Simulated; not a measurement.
## Competing defect configurations in 4H-SiC, charge 0

Calculated with an electronic-structure code (density functional theory, PAW, plane waves); no spin–orbit coupling unless a column names it. Supercell Si95VC96, charge 0, a = 12.312 Å, b = 15.994 Å, c = 10.076 Å, α = 90.00°, β = 90.00°, γ = 90.00°, the single k point (¼, ¼, ¼) without its symmetry partners. All starts hold the same atoms, so total energies compare directly. Each was relaxed with PBEsol in a fixed cell; other functionals are single points on PBEsol atoms.

Starts (places in fractions of the cell):
- start 1: V started on a Si site at (0.375, 0.500, 0.500) (k site)
- start 2: V started on a Si site at (0.500, 0.444, 0.250) (h site)

Task: Which start is likely to end lowest, and by about how much?

Result: PBEsol: start 1, by 0.01 eV over the next; r²SCAN: start 1, by 0.05 eV over the next.

```csv
start,PBEsol energy above the lowest (eV),r²SCAN energy above the lowest (eV),"moment (μB; PBEsol, r²SCAN)",nearest atoms at the end (Å)
start 1,0.00,0.00,1.0; 1.0,"C 1.95, C 1.96, C 1.96, C 1.98"
start 2,0.01,0.05,1.0; 1.0,"C 1.95, C 1.95, C 1.95, C 1.95"
```

The functionals agree on the lowest. The two lowest structures lie within 0.05 eV by r²SCAN, inside the errors of such a cell. In start 1, start 2 a level is partly filled, and a lower state may exist.

Nearest atoms count from the first placed atom, else from the first vacant site. Each end is a point of small forces, not tested as a minimum, and a lower structure may exist that no start reached.

Wall time of the runs with 192 atoms in the input: r2SCAN single point (2 runs), 19 to 22 s each on one NVIDIA H100 GPU, with 11 threads; PBEsol relaxation (2 runs), 16 to 42 s each on one NVIDIA GB300 or H100 GPU, with 8 to 11 threads. They ran on one NVIDIA GB300 or H100 GPU, with 8 to 11 threads of AMD EPYC 7R13 or Arm Neoverse V2. The times give a sense of scale, and aren't a controlled comparison. The hosts were shared, and the program was a development build.
